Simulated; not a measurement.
**Structures of ReSb$_{3}$: which is lowest?**

Plane-wave DFT with scalar-relativistic PAW potentials, cutoff 420 eV, Γ-centred meshes chosen by cell and gap, Gaussian smearing with energies taken to zero width. Every cell was relaxed (cell and atoms) in a run of its own, within the symmetry of its start. Functional: PBE.

Relaxed structures (starts from databases or built by putting these elements on another compound's sites):
A. P6_3/mmc, 8 atoms in the computed cell, a = 4.953 Å, c = 8.710 Å; sites (symmetry × multiplicity) Re -6m2 × 2, Sb -6m2 × 2 + 3m. × 4; start: built
B. Pm-3n, 8 atoms in the computed cell, a = 5.658 Å; sites (symmetry × multiplicity) Re m-3. × 2, Sb -4m.2 × 6; start: built
C. Pm-3m, 4 atoms in the computed cell, a = 4.483 Å; sites (symmetry × multiplicity) Re m-3m × 1, Sb 4/mm.m × 3; start: built

Rank them by energy. Could pressure change the order?

| structure | group | E − E(lowest) (meV/atom) | V (Å³/atom) | gap on mesh (eV) |
| --- | --- | --- | --- | --- |
| A | P6_3/mmc | 0.0 | 23.13 | 0.00 |
| B | Pm-3n | 319 | 22.64 | 0.00 |
| C | Pm-3m | 472 | 22.52 | 0.00 |

A is lowest, 319 meV/atom under B. The two lowest differ in volume by under 3 %, too little for a first-order estimate of what pressure does to that pair (other pairs aren't weighed here); with rigid cells even 3 % in favour of the higher one would need about 74 GPa. Other structures may lie lower than all of these, and vibrations aren't counted.

Spin-orbit coupling is left out, which matters for the bands of heavy elements.

Run times: 3 timed runs behind this (PBE cell relaxation; inputs of 4 to 8 atoms) took 76 s to 3.6 min of wall time each, on one thread of Intel Xeon Platinum 8259CL (Skylake/Cascade Lake) or Intel Xeon Platinum 8375C (Ice Lake). Launch command: `dft run input.yaml --threads 1 --pin off --max-ram 2560MiB --backend cpu --events-out ev --progress --plain --runs-dir out`. The hosts were shared with other jobs. The program was a development build.
